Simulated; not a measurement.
This run works on a generated trial structure, not on a known crystal.

Input and command of a plane-wave DFT calculation:

```yaml
crystal:
  lattice:
    - [4.68250197, 0.0, 0.0]
    - [0.0, 4.68250197, 0.0]
    - [0.0, 0.0, 6.15475748]
  atoms:
    - { symbol: Mn, position: [0.0, 0.0, 0.5], spin: 4.0 }
    - { symbol: Ge, position: [0.0, 0.5, 0.5] }
    - { symbol: Ge, position: [0.5, 0.0, 0.5] }
    - { symbol: Ge, position: [0.0, 0.0, 0.1584553] }
    - { symbol: Ge, position: [0.0, 0.0, 0.8415447] }
    - { symbol: Ge, position: [0.5, 0.5, 0.5] }
basis:
  ecutwfc: 420
kpoints:
  mp_grid: { grid: [4, 4, 3] }
hamiltonian:
  xc: pbe
scf:
  occupations: { method: gaussian, width: 0.2 }
  lower_state_search: "off"
output:
  forces: true
  stress: true
  eigenvalues: true
  populations: true
magnetization:
  spin_polarized: true
relax:
  adjacent_minimum: "off"
  f_tol: 0.08
  max_steps: 16
  cell: { stress_tol: 0.8 }
```

```bash
dft run input.yaml --threads 1 --pin off --max-ram 2560MiB --backend cpu --events-out ev --progress --plain --runs-dir out
```

Processor: Arm Neoverse V2, 1 thread, on a host shared with other jobs.

How long does it run, and how much memory does it take?

About 3 min, peak memory 0.57 GiB. It solves 54 bands at 12 k points (after reduction by symmetry) with about 3567 plane waves (on the last cell), in 104 SCF iterations over 8 ionic steps.
